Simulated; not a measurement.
## Polymorphs of Al2Ru3

Theory: DFT PBE, scalar-relativistic, plane waves, PAW. All cells share a 420 eV cutoff and Γ-centred k meshes spaced at most about 0.3 Å⁻¹ (about 0.25 or finer for metals, 2π included). Spin is collinear in cells that carry moments; the others ran without spin or lost their moments.

Energies over the elements count from the elements' standard structures at the same level, with no fitted energy shifts.

These are static total energies at zero pressure. Larger cells and other orderings weren't all tried, so the list isn't exhaustive. The magnetic state reached may not be the lowest.

Invented guesses were relaxed alike, and ends that match in structure, energy and magnetic state were merged. ΔE counts from the first row. Coordination counts all near atoms (those within 1.25 times the shortest distance at each site; a plus sign parts nearer from farther groups; a slash parts the counts of unlike sites). The ends were matched against large subsets of the Crystallography Open Database and the Materials Project, so a missing match doesn't prove that a structure is unreported.

```tsv
#	reached from	type and space group	atoms	Å³/atom	coordination	ΔE (meV/atom)	gap on mesh (eV)	moments	in databases
1	P2Rh3 type (P-4m2)	P-4m2 (No. 115)	5	14.8	Al 10, Ru 8/12	0	0.00	parallel, 0.7 μB	no match
2	Co3Ge2 type (P-6m2)	P-6m2 (No. 187)	5	15.7	Al 8/3+6, Ru 1+10/5+6	62	0.00	none	no match
3	La2O3 type (P-3m1)	P-3m1 (No. 164)	5	15.0	Al 11, Ru 8+3/6+6	166	0.00	none	no match
4	Zr3Cd2 type (Pmmm), changed on relaxing	P4/mmm (No. 123)	5	22.4	Al 2/6, Ru 4	1506	0.00	none	no match
```

The lowest: Space group P-4m2 (No. 115), tetragonal, a = 2.766 Å, c = 9.650 Å. Around Al lie 6 Ru at 2.56–2.67 Å and 4 Al at 2.77 Å; around Ru on a site of symmetry 2mm lie 4 Ru at 2.60 Å, 4 Al at 2.67 Å and 4 Ru at 2.77 Å; Ru on a site of symmetry -4m2 has 4 Al at 2.56 Å and 4 Ru at 2.77 Å. Its energy over the elements is −0.14 eV/atom. A negative formation energy is needed for stability but isn't enough: competing phases decide. An observed structure of this formula, if there is one, may be missing.

```
CELL_PARAMETERS angstrom
2.76611 0.00000 0.00000
0.00000 2.76611 0.00000
0.00000 0.00000 9.65015
ATOMIC_POSITIONS crystal
Al 0.50000 0.00000 0.22361
Al 0.00000 0.50000 0.77639
Ru 0.50000 0.00000 0.58881
Ru 0.00000 0.50000 0.41119
Ru 0.00000 0.00000 0.00000
```

The second: Space group P-6m2 (No. 187), hexagonal, a = 4.240 Å, c = 5.043 Å. Al on its first site is surrounded by 2 Ru at 2.52 Å and 6 Ru at 2.72 Å; Al on its second site is surrounded by 3 Ru at 2.45 Å and 6 Ru at 2.79 Å; Ru on a site of symmetry 3m is surrounded by 1 Ru at 2.37 Å, 4 Ru at 2.68–2.79 Å and 6 Al at 2.72–2.79 Å; Ru on a site of symmetry -6m2 is surrounded by 5 Al at 2.45–2.52 Å and 6 Ru at 2.79 Å. Counting all near atoms, the first has Al 10, Ru 8/12 and the second has Al 8/3+6, Ru 1+10/5+6. Cells relaxed within their symmetry can be saddle points. Some types were kept out of the candidates beforehand, so the set may lack a known form.

Only the two lowest structures lie below the elements; the third is already slightly above them. The lack of close packing explains the large penalty of the fourth, whose open, low-coordinate framework gives up much of the metallic cohesion and Al sp–Ru d bonding. Density doesn't order the others, since the third is denser than the second yet less stable. Nor does the number of Al–Ru contacts: the second surrounds Al with Ru alone, whereas the first also has Al–Al contacts. The second's very short Ru–Ru contact suggests that local strain offsets part of its bonding gain.

Even the best structure is probably not a ground state. CsCl-type RuAl is a strongly bound compound that coexists with elemental Ru on this side of the phase diagram, and the modest formation energy found here is unlikely to compete with that mixture. The parallel moment is unusual for a Ru aluminide and would fit a Stoner instability of narrow Ru d states, but semilocal functionals can exaggerate weak itinerant magnetism by missing spin fluctuations.
